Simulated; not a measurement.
Theory: DFT PBE, scalar-relativistic, plane waves, PAW. Cutoff 420 eV, Γ-centred meshes of about 0.25 Å⁻¹ or finer for metals and 0.3 Å⁻¹ for insulators (2π included), Gaussian smearing. No spin polarisation.

These are static total energies at zero pressure.

Two relaxed structures of GaBiSe4:

A.

```
Ga Bi Se
1.0
    -2.96700    2.96700    5.40935
     2.96700   -2.96700    5.40935
     2.96700    2.96700   -5.40935
Ga Bi Se
1 1 4
Direct
  0.00000 0.00000 0.00000
  0.25000 0.75000 0.50000
  0.13003 0.15418 0.50550
  0.64868 0.62452 0.49450
  0.37548 0.86998 0.02416
  0.84582 0.35132 0.97584
```

B.

```
Ga Bi Se
1.0
     5.62300    0.00000    0.00000
     0.00000    4.21893    0.00000
    -2.18458    0.00000    7.05167
Ga Bi Se
1 1 4
Cartesian
  0.0000 0.0000 0.0000
  -1.0923 2.1095 3.5258
  -0.4426 2.1095 6.5019
  3.8810 2.1095 0.5498
  2.7924 0.0000 4.6803
  0.6460 0.0000 2.3714
```

Problem. Which would you expect to be lower, and how large is the difference?

Solution. B is lower, by 86 meV/atom. A has space group I-4 (No. 82), 31.7 Å³/atom and a gap of 0.07 eV on its mesh; B has space group P2/m (No. 10), 27.9 Å³/atom and no gap. Counting Se atoms around Bi and Ga (those within 1.25 times the shortest such distance or 1.15 times the sum of covalent radii; a plus sign parts nearer from farther groups), A has Ga 4, Bi 4 and B has Ga 2+4, Bi 6. B holds Se–Se pairs (shortest 2.41 Å); in A the shortest Se–Se distance is 3.79 Å. The denser one is the lower, and pressure would at first widen the difference. In A, Ga is surrounded by 4 Se at 2.44 Å; Bi has 4 Se at 2.67 Å; Se has 1 Ga at 2.44 Å and 1 Bi at 2.67 Å. In B, around Ga lie 2 Se at 2.46 Å and 4 Se at 2.79 Å; around Bi lie 6 Se at 2.97–3.05 Å; around Se on its first site lie 1 Se at 2.41 Å, 2 Ga at 2.79 Å and 1 Bi at 3.05 Å; 1 more site not described. Both come from trial cells of a structure search, whose lowest cell (P2/c, 33.6 Å³/atom) lies 24 meV/atom below the lower of the two.

These runs have no spin–orbit coupling, which can matter for Bi. Small gaps are read on the mesh alone, and bands can cross between its points. Cells relaxed within their symmetry can be saddle points. Some structure types and database cells were kept out of the candidates from the start, so a known form may be missing.

Timing: 3 of the runs behind this (PBE cell relaxation; inputs of 6 to 12 atoms) needed 2 to 9.4 min of wall time each, on 1 to 4 threads of Intel Xeon at 2.7 GHz. Launch command of the longest: `dft run input.yaml --threads 1 --pin off --max-ram 2560MiB --backend cpu --events-out ev --progress --plain --runs-dir out`. The hosts were shared with other jobs. The program was a development build.
